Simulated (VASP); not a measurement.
## VASP inputs for HgS (zincblende)

INCAR

```
ISMEAR = -1
SIGMA = 0.02
NSW = 0
IBRION = -1
LREAL = .FALSE.
NELM = 120
ENCUT = 520
EDIFF = 1E-7
NBANDS = 16
PREC = Accurate
ISIF = 2
LWAVE = .FALSE.
METAGGA = R2SCAN
ALGO = Normal
LCHARG = .TRUE.
LELF = .TRUE.
LASPH = .TRUE.
```

KPOINTS

```
KPOINTS created by Atomic Simulation Environment
0
Gamma
8 8 8
0 0 0
```

KPOINTS_OPT

```
special points
6
Reciprocal
0.0000000000 0.0000000000 0.0000000000 1
0.5000000000 0.0000000000 0.5000000000 1
0.5000000000 0.2500000000 0.7500000000 1
0.3750000000 0.3750000000 0.7500000000 1
0.5000000000 0.5000000000 0.5000000000 1
0.6250000000 0.2500000000 0.6250000000 1
```

POSCAR

```
Hg S
 1.0000000000000000
    -0.0000000000000000    2.9651863022279592    2.9651863022279592
     2.9651863022279592    0.0000000000000000    2.9651863022279592
     2.9651863022279592    2.9651863022279592    0.0000000000000000
 Hg  S
   1   1
Cartesian
  0.0000000000000000 -0.0000000000000000  0.0000000000000000
  1.4825931511139794  1.4825931511139794  1.4825931511139794
```

VASP ran with the recommended PBE PAW datasets (18 valence electrons in the cell).

Predict the results.

gap between bands v and c 0.00 eV; least direct gap 0.00 eV; pressure 0.2 GPa.

Band v is the last that the valence electrons fill when counted band by band, and c is the next. Levels in eV from the top of v:

```
point    v−1      v     c   c+1
    Γ   0.00   0.00  0.00  6.51
    X  -2.24  -2.24  3.43  3.78
    W  -2.69  -2.27  4.04  5.63
    K  -2.77  -1.82  3.57  5.05
    L  -0.93  -0.93  1.87  7.21
```

Run time: the r2SCAN single point behind this (2 atoms in its input) took 31 s of wall time on one MPI rank of Intel Xeon 6975P-C. Launch command: `mpirun -np 1 vasp_std`. The host was shared with other jobs, which can slow a run.
